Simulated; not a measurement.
Input deck for the program, then the block of the output on the nuclei.

The cell is a COD entry, relaxed with PBE at fixed cell and then changed (z stretched by 1 %, ions relaxed).

```yaml
crystal:
  lattice:
    - [4.775, 0.0, 0.0]
    - [-2.3875, 4.1352713031, 0.0]
    - [0.0, 0.0, 5.357646]
  atoms:
    - { symbol: Si, position: [0.4550976902, 0.0, 0.8333333333] }
    - { symbol: Si, position: [0.0, 0.4550976902, 0.1666666667] }
    - { symbol: Si, position: [0.5449023098, 0.5449023098, 0.5] }
    - { symbol: O, position: [0.4030887328, 0.2910148731, 0.7334558888] }
    - { symbol: O, position: [0.2910148731, 0.4030887328, 0.2665441112] }
    - { symbol: O, position: [0.7089851269, 0.1120738597, 0.0667892221] }
    - { symbol: O, position: [0.5969112672, 0.8879261403, 0.5998774446] }
    - { symbol: O, position: [0.8879261403, 0.5969112672, 0.4001225554] }
    - { symbol: O, position: [0.1120738597, 0.7089851269, 0.9332107779] }
kpoints:
  mp_grid: { grid: [7, 7, 6] }
scf:
  occupations: { method: fermi_dirac, width: 0.02 }
hamiltonian:
  xc: pbe
  pseudopotentials: { kind: paw }
output:
  forces: true
  stress: true
  populations: true
  efg: { quadrupole_moments_barn: { O: -0.02558 }, contact_densities: true }
relax:
  f_tol: 0.02
  max_steps: 60
```

```sh
dft run input.yaml --threads 4 --pin off --max-ram 8192MiB --backend cpu --events-out ev --progress --plain --runs-dir out
```

The run relaxes the ions first, and the block belongs to the relaxed positions.

Of the output, the block on the nuclei alone is shown; the set-up, the SCF iterations, energies, forces and stress are cut.

```
--- PAW observables at the nuclei: V_zz in 10²¹ V/m², potentials from the cell's mean, atoms counted from 1 ---
  atom   1  Si V_zz =    -0.655955   η = 0.7046   by run symmetry: allowed
            electrostatic potential = -1355.811717 V   contact ρ = 12801.723036 e/Å³
  atom   2  Si V_zz =    -0.655955   η = 0.7046   by run symmetry: allowed
            electrostatic potential = -1355.811717 V   contact ρ = 12801.723045 e/Å³
  atom   3  Si V_zz =    -0.655955   η = 0.7046   by run symmetry: allowed
            electrostatic potential = -1355.811717 V   contact ρ = 12801.723045 e/Å³
  atom   4  O  V_zz =    +8.816976   η = 0.3251   by run symmetry: allowed   C_q = -5.4535 MHz
            electrostatic potential = -620.141653 V   contact ρ = 2154.081748 e/Å³
  atom   5  O  V_zz =    +8.816976   η = 0.3251   by run symmetry: allowed   C_q = -5.4535 MHz
            electrostatic potential = -620.141653 V   contact ρ = 2154.081748 e/Å³
  atom   6  O  V_zz =    +8.816976   η = 0.3251   by run symmetry: allowed   C_q = -5.4535 MHz
            electrostatic potential = -620.141653 V   contact ρ = 2154.081748 e/Å³
  atom   7  O  V_zz =    +8.816976   η = 0.3251   by run symmetry: allowed   C_q = -5.4535 MHz
            electrostatic potential = -620.141653 V   contact ρ = 2154.081748 e/Å³
  atom   8  O  V_zz =    +8.816976   η = 0.3251   by run symmetry: allowed   C_q = -5.4535 MHz
            electrostatic potential = -620.141653 V   contact ρ = 2154.081748 e/Å³
  atom   9  O  V_zz =    +8.816976   η = 0.3251   by run symmetry: allowed   C_q = -5.4535 MHz
            electrostatic potential = -620.141653 V   contact ρ = 2154.081748 e/Å³
```

The relaxation (4 steps) took 8.3 s of wall time (25 s of CPU time) and 0.53 GiB at its peak, on 4 threads of Intel Xeon Platinum 8488C (Sapphire Rapids) (x86_64; 16 cores open to the job, memory cap 8.0 GiB, no GPU), a shared host with a load of 0.3 a core.

At this changed cell the PBE pressure is 6 GPa.
